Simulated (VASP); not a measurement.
A run of VASP 6.6.1 is set up as follows.

Contents of INCAR:

```
ALGO = Normal ; EDIFF = 1E-7
ENCUT = 520 ; GGA = PE
ISIF = 2 ; ISMEAR = 0
LASPH = True ; LCHARG = True
LELF = True ; LREAL = False
LWAVE = False ; NELM = 80
PREC = Accurate ; SIGMA = 0.01
```

The input KPOINTS:

```
k-points
0
Gamma
  1 1 1
```

File POSCAR:

```
CsBr
1.0
    9.0000000000      0.0000000000      0.0000000000
    0.0000000000      9.0000000000      0.0000000000
    0.0000000000      0.0000000000     13.0000000000
Br Cs
1 1
Direct
    0.5014444400      0.5023333300      0.3844518800
    0.5014444400      0.5023333300      0.6207788800
```

Potentials or basis: VASP PAW PBE potentials, release 64 (Br, Cs_sv).

Launch:

```bash
$ cat potpaw_PBE.64/Br/POTCAR potpaw_PBE.64/Cs_sv/POTCAR > POTCAR
$ mpirun -np 1 vasp_gam > vasp.out
```

(1) What does it give for the largest force?

(2) Estimate the gap between the frontier levels.

Answers

(1) 0.022 eV/Å.

(2) 2.82 eV.

Caveat: spin-orbit coupling is left out, which moves the levels of the heavy elements.

Cost: the VASP run behind this (2 atoms in its input) took 69 s of wall time on one MPI rank of Intel Xeon Platinum 8559C (Emerald Rapids). The host was shared with other jobs.
